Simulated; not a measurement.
# Relaxing BaTl3

Method: DFT PBE, scalar-relativistic, plane waves, PAW. Cutoff 420 eV, Γ-centred k mesh, Gaussian smearing, no spin polarisation in the final step.

BaTl3 was placed on the TiAl3 (D0_22) structure type (I4/mmm, No. 139), with Ba in place of Ti, Tl in place of Al, at a guessed volume.

```yaml
crystal:
  lattice:
    - [-2.47290, 2.47290, 5.52388]
    - [2.47290, -2.47290, 5.52388]
    - [2.47290, 2.47290, -5.52388]
  atoms:
    - { symbol: Ba, position: [0.00000, 0.00000, 0.00000] }
    - { symbol: Tl, position: [0.50000, 0.50000, 0.00000] }
    - { symbol: Tl, position: [0.25000, 0.75000, 0.50000] }
    - { symbol: Tl, position: [0.75000, 0.25000, 0.50000] }
```

Cell and atoms relax at zero pressure; the relaxation can't lower the symmetry of the start.

Formation energies are uncorrected and refer to the elements' standard structures at the same level.

(1) Which crystal results?

(2) What are its volume, energy, density and gap?

Results:

(1) It ends in Fm-3m (No. 225). The result has the BiF3 (D0_3) structure. Conventional cell: a = 8.145 Å. Ba has 8 Tl at 3.53 Å and 6 Tl at 4.07 Å; around Tl on Wyckoff site b (1 atom of the primitive cell) lie 8 Tl at 3.53 Å and 6 Ba at 4.07 Å; Tl on Wyckoff site c (2 atoms of the primitive cell) has 4 Ba at 3.53 Å, 4 Tl at 3.53 Å and 6 Tl at 4.07 Å.

Space group Fm-3m (No. 225). a = 8.145 Å, b = 8.145 Å, c = 8.145 Å, α = 90.00°, β = 90.00°, γ = 90.00°
| atom | site | symmetry | x | y | z |
| --- | --- | --- | --- | --- | --- |
| Ba | 4a | m-3m | 0.0000 | 0.0000 | 0.0000 |
| Tl | 4b | m-3m | 0.5000 | 0.0000 | 0.0000 |
| Tl | 8c | -43m | 0.2500 | 0.2500 | 0.7500 |

(2) The volume per atom is 33.78 Å³. The density is 9.22 g/cm³ and the energy over the elements is -0.29 eV/atom. The gap on the 14×14×14 mesh is 0 eV (a metal).

The final run used a 14×14×14 mesh on its 4-atom cell and 0.10 eV smearing. The k mesh leaves about 4 meV/atom of noise in metals. Spin–orbit coupling is left out. Symmetry constrained the relaxation, so the result can be a saddle point. The steps took of the order of 6 core-minutes in all.

Hardware for the timed run behind this: one thread of Intel Xeon 6975P-C (Granite Rapids). The host was shared with other jobs. The program was a development build.
